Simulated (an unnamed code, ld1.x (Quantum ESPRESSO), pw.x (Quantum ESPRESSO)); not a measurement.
## Equation-of-state test of one TM potential (Au (Z = 79))

- Element: gold
- Generator: ld1.x (Quantum ESPRESSO) 7.5
- Type: norm-conserving Troullier–Martins (Kleinman–Bylander form)
- Functional: LDA (PW92)
- Relativity: scalar-relativistic
- Frozen core: [Xe] 4f14
- Valence charge: 11
- Reference configuration: 5d10 6s1 6p0
- Partial waves: 6s (bound): rc 2.05 bohr; 5d (bound): rc 2.15 bohr; 6p (bound, empty): rc 4.56 bohr
- Local potential: the p channel
- Core correction: none

Atomic tests: cutoffs needed: 40 Ry and 60 Ry (the cutoffs (Ry, on a coarse ladder) from which the occupation-weighted sum of valence levels, in a spherical-Bessel basis at the reference potential, stays within 10 and 1 mRy of its value at 400 Ry); ghost test: no extra level below or beside the all-electron valence levels (s, d, p, f tested) (spherical-Bessel basis up to 400 Ry, 20 bohr box); configuration tests: 1 of 9 tests not solved or not reliable.

Crystal test: bcc Au in pw.x 7.5, no spin, 14³ k-points, Fermi–Dirac smearing 0.01 Ry, cutoffs 75/300 Ry. The lattice is a test structure that the element need not adopt, and mesh and smearing are coarse.

pw.x input:

```
&control
  calculation='scf', prefix='x', pseudo_dir='./', outdir='./tmp', tstress=.true., disk_io='none'
/
&system
  ibrav=0, nat=1, ntyp=1, ecutwfc=75, ecutrho=300, nbnd=13,
  occupations='smearing', smearing='fd', degauss=0.01
/
&electrons
  conv_thr=1e-09, mixing_beta=0.4, electron_maxstep=70
/
ATOMIC_SPECIES
Au 1.0 Au.UPF
CELL_PARAMETERS angstrom
  -1.60690376 1.60690376 1.60690376
  1.60690376 -1.60690376 1.60690376
  1.60690376 1.60690376 -1.60690376
ATOMIC_POSITIONS crystal
Au 0.0000 0.0000 0.0000
K_POINTS automatic
14 14 14 0 0 0
```

```bash
pw.x < Au.scf.in > Au.scf.out
```

How does the run end?

It converges; the pressure is -40.98 GPa against 0.01 GPa from all-electron LAPW. The largest radius (4.56 bohr) exceeds half the bond length (2.63 bohr), so the spheres overlap, which is one possible source of error among others. This is a poor potential for the solid. Atomic configuration tests: 1 of 9 tests not solved or not reliable. The log shows:

```
     using ibrav=0 with symmetry is DISCOURAGED, use correct ibrav instead
     lattice parameter (alat)  =       5.2596  a.u.
     unit-cell volume          =     112.0021 (a.u.)^3
     number of electrons       =        11.00
     number of Kohn-Sham states=           13
     kinetic-energy cutoff     =      75.0000  Ry
     charge density cutoff     =     300.0000  Ry
     scf convergence threshold =      1.0E-09
     Exchange-correlation= PW
     number of k points=   104  Fermi-Dirac smearing, width (Ry)=  0.0100
     iteration #  1     ecut=    75.00 Ry     beta= 0.40
     total energy              =     -66.92098507 Ry
     estimated scf accuracy    <       0.05780012 Ry
     iteration #  2     ecut=    75.00 Ry     beta= 0.40
     total energy              =     -66.92702683 Ry
     estimated scf accuracy    <       0.00233910 Ry
     iteration #  3     ecut=    75.00 Ry     beta= 0.40
     total energy              =     -66.92743301 Ry
     estimated scf accuracy    <       0.00004396 Ry
     iteration #  4     ecut=    75.00 Ry     beta= 0.40
     total energy              =     -66.92743349 Ry
     estimated scf accuracy    <       0.00000008 Ry
     iteration #  5     ecut=    75.00 Ry     beta= 0.40
     total energy              =     -66.92743350 Ry
     estimated scf accuracy    <          8.3E-09 Ry
     iteration #  6     ecut=    75.00 Ry     beta= 0.40
     the Fermi energy is    16.2599 ev
!    total energy              =     -66.92743350 Ry
     estimated scf accuracy    <          3.6E-11 Ry
     smearing contrib. (-TS)   =      -0.00118278 Ry
     The total energy is F=E-TS. E is the sum of the following terms:
     one-electron contribution =       8.91148729 Ry
     hartree contribution      =       7.13775320 Ry
     xc contribution           =     -10.46905554 Ry
     ewald contribution        =     -72.50643567 Ry
     convergence has been achieved in   6 iterations
          total   stress  (Ry/bohr**3)                   (kbar)     P=     -409.76
     Message from routine punch:
     Nothing written, as per user request (disk_io='none')
```

Cost: one of the runs behind this took 2.6 s of wall time on one thread of Arm Neoverse V1. The machine was shared, so the time is rough.
